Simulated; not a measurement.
# Na started on a Si site in rutile SiO2, 72 atoms, charge −1

Theory: DFT, PBEsol, PAW, plane waves.

Command:

```sh
dft run in.yaml --threads 7 --pin off --max-ram 13300MiB --runs-dir r --events-out ev --progress --plain
```

The input less its lattice and atoms:

```yaml
crystal:
  symmetry: { detect: false }
kpoints:
  mp_grid: { grid: [1, 1, 1], shift: [0.25, 0.25, 0.25] }
hamiltonian:
  xc: pbesol
total_charge: -1
scf:
  occupations: { method: fermi_dirac, width: 0.01 }
relax:
  f_tol: 0.03
  max_steps: 80
  escape_saddle: false
  adjacent_minimum: "off"
output:
  forces: true
  eigenvalues: true
  populations: true
  charged_corrections: { epsilon: 11 }
```

Start:

```
Si Na O
1.0
     8.38869    0.00000    0.00000
     0.00000    8.38869    0.00000
     0.00000    0.00000    8.03564
Si Na O
23 1 48
Direct
  0.00035 0.00351 0.99958
  0.00537 0.00002 0.33248
  0.99934 0.99729 0.66821
  0.99605 0.50332 0.00191
  0.99935 0.49744 0.33263
  0.00246 0.49563 0.66409
  0.50127 0.00014 0.99911
  0.49662 0.00217 0.33438
  0.50119 0.99914 0.66875
  0.49657 0.49730 0.99895
  0.50476 0.49947 0.66401
  0.24941 0.25010 0.16497
  0.25022 0.24761 0.50348
  0.24732 0.24927 0.83496
  0.25021 0.74976 0.16576
  0.25106 0.74913 0.49969
  0.24841 0.74474 0.83176
  0.75287 0.25187 0.16612
  0.75087 0.25272 0.50277
  0.74884 0.25119 0.83706
  0.75154 0.74851 0.16542
  0.74946 0.75173 0.50291
  0.75291 0.75059 0.83249
  0.49532 0.49867 0.33104
  0.15183 0.15366 0.00182
  0.15324 0.14886 0.33565
  0.15401 0.15411 0.66617
  0.15233 0.65286 0.00098
  0.15350 0.65107 0.33412
  0.15095 0.65384 0.66891
  0.65452 0.15066 0.99908
  0.65481 0.15402 0.33217
  0.65259 0.15524 0.66718
  0.65303 0.65221 0.00378
  0.64958 0.65307 0.33534
  0.65253 0.65058 0.66730
  0.34733 0.34494 0.00276
  0.34585 0.34546 0.33597
  0.34439 0.34436 0.66893
  0.34411 0.84522 0.99629
  0.34663 0.84956 0.33284
  0.34890 0.85037 0.66596
  0.84764 0.34598 0.99762
  0.84191 0.34256 0.33182
  0.85157 0.34547 0.66910
  0.84806 0.84664 0.00218
  0.84469 0.84375 0.33377
  0.84902 0.85195 0.66922
  0.10017 0.40060 0.16458
  0.09505 0.40560 0.49999
  0.10106 0.40590 0.83748
  0.09372 0.90113 0.16846
  0.09620 0.90609 0.50039
  0.09305 0.90185 0.82808
  0.59300 0.40004 0.16656
  0.59870 0.40523 0.49807
  0.59338 0.40841 0.83034
  0.59935 0.90170 0.16709
  0.59436 0.90167 0.50409
  0.59770 0.89963 0.83520
  0.40749 0.10348 0.16720
  0.40092 0.09512 0.49988
  0.40710 0.10044 0.83218
  0.40232 0.59567 0.16767
  0.40319 0.59670 0.50214
  0.40208 0.59624 0.83175
  0.90519 0.09512 0.16401
  0.90194 0.09491 0.50268
  0.90006 0.09792 0.83111
  0.90350 0.59623 0.16611
  0.90109 0.59563 0.50109
  0.90060 0.59913 0.83566
```

Steps:

```
 step  energy less the first (eV)  largest force component (eV/Å)
start                       0.000                           5.913
    1                      -3.050                           3.618
    2                      -5.413                           0.790
    3                      -5.454                           0.116
    4                      -5.456                           0.043
    5                      -5.456                           0.018
```

End:

```
Si Na O
1.0
     8.38869    0.00000    0.00000
     0.00000    8.38869    0.00000
     0.00000    0.00000    8.03564
Si Na O
23 1 48
Cartesian
  8.3872 8.3866 0.0037
  8.3877 8.3867 2.6810
  8.3875 8.3867 5.3585
  0.0003 4.1964 0.0001
  8.3867 4.1929 2.6811
  8.3846 4.1884 5.3622
  4.1971 8.3885 0.0001
  4.1933 8.3866 2.6811
  4.1891 8.3842 5.3622
  4.1918 4.1918 0.0277
  4.1928 4.1928 5.3348
  2.0768 2.0767 1.3597
  2.0780 2.0777 4.0010
  2.0983 2.0983 6.7002
  2.1210 6.2624 1.3227
  2.1231 6.2645 4.0397
  2.1086 6.2767 6.6990
  6.2618 2.1204 1.3227
  6.2640 2.1226 4.0396
  6.2776 2.1070 6.6990
  6.3076 6.3066 1.3611
  6.3086 6.3076 4.0029
  6.2870 6.2864 6.6978
  4.1925 4.1926 2.6812
  1.2748 1.2746 8.0343
  1.2179 1.2178 2.6812
  1.2750 1.2745 5.3643
  1.2277 5.5035 8.0100
  1.2911 5.4657 2.6801
  1.2294 5.4995 5.3876
  5.5040 1.2266 8.0101
  5.4653 1.2904 2.6801
  5.5000 1.2286 5.3872
  5.4946 5.4943 0.0025
  5.5946 5.5943 2.6841
  5.4935 5.4928 5.3565
  2.8917 2.8913 0.0064
  2.7908 2.7902 2.6783
  2.8905 2.8901 5.3596
  2.8859 7.1558 8.0104
  2.9200 7.0947 2.6823
  2.8819 7.1574 5.3881
  7.1558 2.8849 8.0106
  7.0936 2.9198 2.6822
  7.1577 2.8809 5.3878
  7.1107 7.1100 8.0333
  7.1682 7.1670 2.6809
  7.1105 7.1099 5.3637
  0.7899 3.3692 1.3344
  0.7937 3.3682 4.0275
  0.8273 3.3882 6.7001
  0.8215 7.5649 1.3293
  0.8204 7.5638 4.0328
  0.8080 7.5773 6.6989
  5.0930 3.3059 1.1352
  5.0786 3.2916 4.2271
  5.0035 3.3808 6.6991
  5.0177 7.5907 1.3347
  5.0166 7.5942 4.0280
  4.9968 7.5570 6.6977
  3.3697 0.7897 1.3341
  3.3686 0.7931 4.0278
  3.3889 0.8274 6.7001
  3.3060 5.0934 1.1354
  3.2918 5.0792 4.2270
  3.3817 5.0026 6.6990
  7.5653 0.8208 1.3295
  7.5644 0.8199 4.0326
  7.5779 0.8067 6.6988
  7.5913 5.0171 1.3345
  7.5948 5.0158 4.0281
  7.5575 4.9963 6.6979
```

The run converged.

Time: 34 s of wall time on 7 threads of a Neoverse-V2 processor, on a host shared with other runs; peak host memory 1.3 GiB.

**Question.** How much energy did the relaxation gain, and which atom moved most?

**Answer.** 5.46 eV in 5 steps, from a start with small random displacements; atom 56 (O) moved 0.26 Å, the median atom 0.04 Å (drift of the whole cell removed).

The run had no spin, and a state with a moment may lie lower. The one k point has no symmetry partners, which can distort the end along one axis.
